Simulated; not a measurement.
Run, Ag5Pb2O6F

input.yaml

```yaml
crystal:
  lattice:
    - [5.961469, 0.010444, -0.037453]
    - [-2.97169, 5.193787, 0.072026]
    - [-0.040471, 0.066505, 6.497431]
  atoms:
    - { symbol: Ag, position: [0.501795, 0.001051, 0.996901] }
    - { symbol: Ag, position: [0.991355, 0.496207, 0.997975] }
    - { symbol: Ag, position: [0.486313, 0.485688, 0.000342] }
    - { symbol: O, position: [0.368758, 0.999615, 0.682714] }
    - { symbol: O, position: [0.990495, 0.375674, 0.693024] }
    - { symbol: O, position: [0.62152, 0.621385, 0.690989] }
    - { symbol: O, position: [0.998484, 0.619106, 0.310625] }
    - { symbol: O, position: [0.618564, 0.991914, 0.316624] }
    - { symbol: O, position: [0.376926, 0.372935, 0.314468] }
    - { symbol: Ag, position: [0.007747, 0.003745, 0.243386] }
    - { symbol: Ag, position: [0.010898, 0.01024, 0.761521] }
    - { symbol: Pb, position: [0.671526, 0.327316, 0.499201] }
    - { symbol: Pb, position: [0.321245, 0.661114, 0.506348] }
    - { symbol: F, position: [0.435698, 0.234888, 0.761256] }
kpoints:
  mp_grid: { grid: [4, 4, 3], shift: [0.5, 0.5, 0.0] }
magnetization:
  spin_polarized: false
scf:
  occupations: { method: fermi_dirac }
  lower_state_search: "off"
  max_iter: 200
hamiltonian:
  pseudopotentials: { kind: paw }
  xc: pbe
basis:
  ecutwfc: 420
  fft_grid_basis: typed
output:
  forces: true
  stress: true
  eigenvalues: true
  populations: true
  elf: true
  write_potential: true
  volumetric_format: npy
  dos:
    e_range: [-12, 8]
    de: 0.05
    projected: { site_lists: { Ag: [Ag], F: [F], O: [O], Pb: [Pb] } }
checkpoint:
  read: saved_state
```

The saved state is an earlier solution for the same cell, perhaps on another mesh. 

Parts of the output:

```
Pseudopotentials: kind: paw
Pseudopotential: Ag, paw, valence charge 19, recommended cutoff 420 eV (normal), Ag.paw
Pseudopotential: O, paw, valence charge 6, recommended cutoff 420 eV (normal), O.paw
Pseudopotential: Pb, paw, valence charge 14, recommended cutoff 420 eV (normal), Pb.paw
Pseudopotential: F, paw, valence charge 7, recommended cutoff 420 eV (normal), F.paw
Functional definition: PBE
  exchange = pbe_x(kappa = kappa, mu = beta*pi^2/3)
  correlation = pbe_c(beta = beta)
Crystal: 14 atoms, lattice volume = 201.350 Å³
Basis set: ecut = 420 eV, 3913 PW (Γ), exchange–correlation on 80×80×90 points (8 copies of the dense FFT grid, shifted against one another)
Bands: 100, of which v1, the nominal top of the filled ones, is band 83 counted from 1 (82 counted from 0)
Symmetry: 1 space group operations
Space group: P1 (ITA 1), of the structure as read, at distance tolerance 5.9e-5 Å
k-points: 24 of 48 (time reversal used)
Initial density: read from a saved state, or passed on in memory by an earlier SCF of this step, an earlier step, the calling program or the single point that the run made first
Functional: x = pbe(κ = 0.804, μ = 0.2195), c = pbe(β = 0.0667)
Free energy (F): -65960.8872 eV
Harris-Foulkes:  -65960.8872 eV  (|F-HF|=7.77e-9)
Internal energy: -65960.8252 eV  (E = F + TS)
E sigma→0 (E₀):  -65960.8562 eV
Entropy (-TS):   -0.0620 eV (-4.428 meV/atom)
Fermi energy:    12.3310 eV
--- Per-component energies (eV) ---
  E_band       = -1537.2721
  E_kinetic    = 4487.9998
  E_local      = -17887.6282  (includes V_loc(G=0)·N_el)
  E_nonlocal   = 1484.8281
  E_hartree    = 7756.9836
  E_xc         = -1880.7844
  E_vxc        = -2097.5033  (∫ρ·V_xc dr)
  E_paw        = -41490.8731  (= ΣΔE_a)
  E_vpaw       = -3038.9602  (= ΣTr[D̂ρ^β])
  E_aug_tail   = 0.0177  (compensation charges beyond the density's cutoff)
  E_ewald      = -18431.3687
  E_smearing   = -0.0620  (= −TS)
--- Forces (eV/Å), atoms counted from 1 ---
  atom   1  Ag     1.4678    -1.4018     2.4362
  atom   2  Ag    -0.0014     0.2115     0.5344
  atom   3  Ag    -0.4865     1.9253     1.9862
  atom   4  O      2.2047    -9.9797    -3.2970
  atom   5  O     -0.0930    -0.5776     0.8266
  atom   6  O      0.4749     2.3471    -0.0413
  atom   7  O     -0.3705     0.0276    -1.0445
  atom   8  O      0.2210     0.4111    -0.7446
  atom   9  O     -0.1904     0.0845     0.1207
  atom  10  Ag    -0.1738    -0.1169    -0.1858
  atom  11  Ag    -3.1040    -1.7666     0.3788
  atom  12  Pb     1.7287     2.0574    -4.3170
  atom  13  Pb     1.4894    -0.5890    -1.0526
  atom  14  F     -3.1670     7.3670     4.3998
--- Stress (GPa, compression-positive) ---
       14.7537      -0.1940      -3.3378
       -0.1940      26.2125       1.1407
       -3.3378       1.1407      16.5621
  P = ⅓ Tr σ = 19.1761 GPa (191.761 kbar)
--- Löwdin populations: 14 sites ---
  site symbol       q [e]
     0     Ag     18.4564
     1     Ag     18.4835
     2     Ag     18.4233
     3      O      6.4954
     4      O      6.8048
     5      O      6.7879
     6      O      6.7996
     7      O      6.7944
     8      O      6.8084
     9     Ag     18.4245
    10     Ag     18.4125
    11     Pb     12.6274
    12     Pb     12.7801
    13      F      7.1768
  spilling = 0.0044 (of n_electrons = 166.0000)
```

Origin: a cell with a point defect, so it need not be a known compound. Caveats: the k mesh is coarse if the cell is a metal; atoms or cell far from equilibrium.

Cost: the run behind this (14 atoms in its input) needed 72 s (wall time) on 2 threads (processor not recorded). The program was a development build.
